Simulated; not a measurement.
Is this TbSbC2 structure a true minimum?

It was reached by relaxing an invented guess, and it needn't be the stable form of this composition.

Computed with DFT PBE, scalar-relativistic, plane waves, PAW, and for the lanthanide a 4f-in-core norm-conserving potential. Cutoff 690 eV; k points 12×12×8 on the computed 4-atom cell (Γ-centred); Gaussian smearing, width 0.10 eV; no spin polarisation.

The cell below (4 atoms, space group P3m1 (No. 156)) is relaxed within its symmetry.

```
Tb Sb C
1.0
     3.60381    0.00000    0.00000
    -1.80191    3.12099    0.00000
     0.00000    0.00000    6.03306
Tb Sb C
1 1 2
Cartesian
  0.0000 0.0000 0.2628
  0.0000 2.0807 3.3431
  0.0000 2.0807 1.3239
  1.8019 1.0403 4.3914
```

For the test a repeat of it with 8 atoms (edges 3.60, 6.03, 6.24 Å) was strained at random (σ = 1.5 % a component), the atoms were moved at random (σ = 0.15 Å), and all was relaxed again on a coarse 6×4×4 mesh (in the run’s order of axes) with 0.20 eV smearing, with no symmetry imposed.

Spin–orbit coupling, which can matter for Sb, is left out.

Problem. Is the structure stable against such a distortion?

Solution. It returns, within 1 meV/atom of the unmoved cell on that mesh and with the same symmetry when read at 0.1 Å (Cm at 0.01 Å, so small strains and shifts remain). So it is stable against the distortions that fit this cell and that this random move excites. Modes that don't fit the cell aren't tested. Another cell of TbSbC2 relaxed alike, in Amm2, lies 78 meV/atom lower, so this cell isn't the stable form at this level.

The lanthanide is trivalent by construction, without f bands, f moments or other valences.

Wall-clock times, where recorded: PBE single point (8 atoms), 37 s; PBE cell relaxation (3 runs, 4 to 8 atoms), 2.8 to 11 min each. They ran on one thread of Intel Xeon at 2.7 GHz. Launch command: `dft run input.yaml --threads 1 --pin off --max-ram 2560MiB --backend cpu --events-out ev --progress --plain --runs-dir out`. This isn't a like-for-like benchmark. The hosts were shared with other jobs. The program was a development build.
